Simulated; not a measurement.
**Two states of FeS**

```
CELL_PARAMETERS angstrom
3.16932 0.00000 0.00000
-1.58466 2.74471 0.00000
0.00000 0.00000 6.20424
ATOMIC_POSITIONS crystal
Fe 0.33330 0.66670 0.25000
Fe 0.66660 0.33330 0.75000
S 0.00000 0.00000 0.00000
S 0.00000 0.00000 0.50000
```

Method: PBE; PAW, plane waves to 420 eV, 7×7×4 Γ-centred mesh, fermi-dirac occupations (width 0.1 eV), atoms fixed.

State A: Fe1 along (0.00, 0.00, 1.00), Fe2 along (0.00, 0.00, 1.00) (spinors with spin-orbit coupling). State B: Fe1 along (0.00, 0.00, 1.00), Fe2 along (0.00, 0.00, -1.00) (spinors with spin-orbit coupling).

**Question.** Compare the two self-consistent states.

**Answer.** State B is lower by 176.1 meV an atom at zero smearing; in free energy at this smearing B lies -158.1 meV an atom from A.

```json
{"state": "A", "free energy (meV/atom)": "158.1", "largest moment in a small sphere (μB)": "2.42", "net moment (μB/cell)": "5.32", "gap on mesh (eV)": "metal", "pressure (GPa)": "3.8", "largest force (eV/Å)": "0.00"}
{"state": "B", "free energy (meV/atom)": "0.0", "largest moment in a small sphere (μB)": "2.63", "net moment (μB/cell)": "0.00", "gap on mesh (eV)": "0.33", "pressure (GPa)": "5.8", "largest force (eV/Å)": "0.00"}
```

Origin: a known structure type with other elements, at an estimated volume, so it need not be a known compound. Caveats: gaps of Fe, Co and Ni magnets come out low on these datasets; the SCF threshold is loose for a stress; semilocal functionals often miss the gap of such magnets; the k mesh is coarse if the cell is a metal.

Of two timed runs behind this (inputs of 4 atoms), the shorter needed 68 s of wall time and the longer 79 s, on 2 threads (processor not recorded). The program was a development build.
